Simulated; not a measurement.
**What a change of settings does: InTe**

First run: DFT, r2SCAN, PAW with the program's default frozen-core files, scalar-relativistic.

Command: `dft run input.yaml --threads 1 --pin off --max-ram 2048MiB --backend cpu --events-out ev --progress --plain --runs-dir out` It took 10 s on 1 thread of Intel(R) Xeon(R) Platinum 8259CL CPU @ 2.50GHz (Skylake/Cascade Lake), with other jobs on the host, peak memory 0.74 GiB.

```yaml
crystal:
  lattice:
    - [0.0, 2.6680164444, 2.6680164444]
    - [2.6680164444, 0.0, 2.6680164444]
    - [2.6680164444, 2.6680164444, 0.0]
  atoms:
    - { symbol: In, position: [0.0, 0.0, 0.0] }
    - { symbol: Te, position: [0.5, 0.5, 0.5] }
kpoints:
  mp_grid: { grid: [10, 10, 10] }
  band_path:
    path:
      - [0.0, 0.0, 0.0]
      - [0.5, 0.0, 0.5]
      - [0.625, 0.25, 0.625]
      - [0.375, 0.375, 0.75]
      - [0.0, 0.0, 0.0]
      - [0.5, 0.5, 0.5]
      - [0.5, 0.25, 0.75]
      - [0.5, 0.0, 0.5]
    npoints: 6
scf:
  occupations: { method: fermi_dirac, width: 0.05 }
hamiltonian:
  xc: r2scan
  pseudopotentials: { kind: paw }
output:
  forces: true
  stress: true
  eigenvalues: true
  efg: { contact_densities: true }
  populations: true
  write_density: true
  write_potential: true
  elf: true
  volumetric_format: npy
```

The base volume is that of a database entry, with shape and atoms relaxed on PAW files at held volume, so it needn't be at zero pressure; the structure needn't be the stable phase, at rest or compressed.

This run: volume at 0.65 of the series' base cell.

It converges in 6 SCF iterations at a pressure of 66.6 GPa, cutoff 500 eV.

The input is then changed:

```diff
   occupations: { method: fermi_dirac, width: 0.05 }
+  mixing: { preconditioner: resta }
 hamiltonian:
```

**Question.** Predict the outcome of the changed run.

**Answer.** It converges in 6 SCF iterations at a pressure of 66.6 GPa, cutoff 500 eV, free energy 0.0 meV/atom against the first run's.
